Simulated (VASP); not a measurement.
# PbTe: effective masses

PbTe, Fm-3m (no. 225), 2 atoms in the cell. PBE, effective masses by finite differences; PAW potentials Pb_d, Te (PBE set).

Step in k (1/Å): 0.005.

## Input

INCAR.step1:
```
SYSTEM = TePb
ALGO = Normal ; EDIFF = 1E-8
ENCUT = 750 ; GGA = PE
ISMEAR = 0 ; KPAR = 2
LASPH = .TRUE. ; LCHARG = .FALSE.
LREAL = .FALSE. ; LWAVE = .TRUE.
NBANDS = 17 ; NELM = 120
PREC = Accurate ; SIGMA = 0.02
```

INCAR.step2, as INCAR.step1 but for:
```
+ ISTART = 1
+ LORBIT = 10
```

INCAR.step3, as INCAR.step2 but for:
```
- LWAVE = .TRUE.
+ LWAVE = .FALSE.
```

KPOINTS:
```
Automatic mesh
0
Gamma
  10 10 10
  0 0 0
```

KPOINTS_OPT.step1:
```
path GXWKGLUWLK,UX
16
line-mode
reciprocal
 0.0000000000  0.0000000000  0.0000000000  G
 0.5000000000  0.0000000000  0.5000000000  X

 0.5000000000  0.0000000000  0.5000000000  X
 0.5000000000  0.2500000000  0.7500000000  W

 0.5000000000  0.2500000000  0.7500000000  W
 0.3750000000  0.3750000000  0.7500000000  K

 0.3750000000  0.3750000000  0.7500000000  K
 0.0000000000  0.0000000000  0.0000000000  G

 0.0000000000  0.0000000000  0.0000000000  G
 0.5000000000  0.5000000000  0.5000000000  L

 0.5000000000  0.5000000000  0.5000000000  L
 0.6250000000  0.2500000000  0.6250000000  U

 0.6250000000  0.2500000000  0.6250000000  U
 0.5000000000  0.2500000000  0.7500000000  W

 0.5000000000  0.2500000000  0.7500000000  W
 0.5000000000  0.5000000000  0.5000000000  L

 0.5000000000  0.5000000000  0.5000000000  L
 0.3750000000  0.3750000000  0.7500000000  K

 0.6250000000  0.2500000000  0.6250000000  U
 0.5000000000  0.0000000000  0.5000000000  X
```

KPOINTS_OPT.step2:
```
band edges and their surroundings
46
Reciprocal
  0.5000000000   0.0000000000   0.0000000000 1
  0.5000000000   0.0154268886   0.0154268886 1
  0.5000000000  -0.0154268886  -0.0154268886 1
  0.5154268886   0.0000000000   0.0154268886 1
  0.4845731114   0.0000000000  -0.0154268886 1
  0.5154268886   0.0154268886   0.0000000000 1
  0.4845731114  -0.0154268886   0.0000000000 1
  0.5154268886   0.0154268886   0.0308537773 1
  0.4845731114   0.0154268886  -0.0000000000 1
  0.5154268886  -0.0154268886  -0.0000000000 1
  0.4845731114  -0.0154268886  -0.0308537773 1
  0.5154268886   0.0308537773   0.0154268886 1
[... 25 lines left out ...]
  0.4845731114  -0.0308537773  -0.0154268886 1
  0.5308537773   0.0154268886   0.0154268886 1
  0.5000000000  -0.0154268886   0.0154268886 1
  0.5000000000   0.0154268886  -0.0154268886 1
  0.4691462227  -0.0154268886  -0.0154268886 1
  0.5109084576   0.0109084576   0.0218169151 1
  0.4890915424  -0.0109084576  -0.0218169151 1
  0.5178134366   0.0178134366   0.0178134366 1
  0.4821865634  -0.0178134366  -0.0178134366 1
```

KPOINTS_OPT.step3:
```
band edges and their surroundings
46
Reciprocal
  0.5000000000   0.0000000000   0.0000000000 1
  0.5000000000   0.0025711481   0.0025711481 1
  0.5000000000  -0.0025711481  -0.0025711481 1
  0.5025711481   0.0000000000   0.0025711481 1
  0.4974288519   0.0000000000  -0.0025711481 1
  0.5025711481   0.0025711481   0.0000000000 1
  0.4974288519  -0.0025711481   0.0000000000 1
  0.5025711481   0.0025711481   0.0051422962 1
  0.4974288519   0.0025711481   0.0000000000 1
  0.5025711481  -0.0025711481   0.0000000000 1
  0.4974288519  -0.0025711481  -0.0051422962 1
  0.5025711481   0.0051422962   0.0025711481 1
[... 25 lines left out ...]
  0.4974288519  -0.0051422962  -0.0025711481 1
  0.5051422962   0.0025711481   0.0025711481 1
  0.5000000000  -0.0025711481   0.0025711481 1
  0.5000000000   0.0025711481  -0.0025711481 1
  0.4948577038  -0.0025711481  -0.0025711481 1
  0.5018180763   0.0018180763   0.0036361525 1
  0.4981819237  -0.0018180763  -0.0036361525 1
  0.5029689061   0.0029689061   0.0029689061 1
  0.4970310939  -0.0029689061  -0.0029689061 1
```

POSCAR:
```
TePb
1.0
    0.0000000000      3.2310000000      3.2310000000
    3.2310000000      0.0000000000      3.2310000000
    3.2310000000      3.2310000000      0.0000000000
Pb Te
1 1
Direct
    0.0000000000      0.0000000000      0.0000000000
    0.5000000000      0.5000000000      0.5000000000
```

Commands (each step's output is kept before the next begins):
```
cat potpaw_PBE.64/Pb_d/POTCAR potpaw_PBE.64/Te/POTCAR > POTCAR
cp INCAR.step1 INCAR
cp KPOINTS_OPT.step1 KPOINTS_OPT
mpirun -np 2 vasp_std > vasp.out
cp INCAR.step2 INCAR
cp KPOINTS_OPT.step2 KPOINTS_OPT
mpirun -np 2 vasp_std > vasp.out
cp INCAR.step3 INCAR
cp KPOINTS_OPT.step3 KPOINTS_OPT
mpirun -np 2 vasp_std > vasp.out
```

## Result

- Electron density-of-states mass, one valley: 0.144
- Hole density-of-states mass, one valley: 0.136
- Gap between the edges (eV): 0.74

Hole masses (free-electron masses) by Cartesian direction:

| Band | From the edge (eV) | x | y | z | 110 | 111 |
|---|---|---|---|---|---|---|
| 10 | 0.000 | 0.105 | 0.105 | 0.105 | 0.076 | 0.084 |

Electron masses (free-electron masses) by Cartesian direction:

| Band | From the edge (eV) | x | y | z | 110 | 111 |
|---|---|---|---|---|---|---|
| 11 | 0.000 | 0.130 | 0.130 | 0.130 | 0.102 | 0.110 |

The valence top lies at (0.5, 0, 0) in units of the reciprocal lattice; its principal masses are 0.432, 0.076, 0.076.

The conduction bottom lies at (0.5, 0, 0) in units of the reciprocal lattice; its principal masses are 0.285, 0.102, 0.102.

Limits: very small steps in k measure the noise of the levels more than their curvature; spin-orbit coupling is left out, which changes bands, gaps and masses where heavy elements take part.

VASP 6.6.1 took 194 s on 2 cores (AMD EPYC 7R13 (Zen 3)), a shared host.
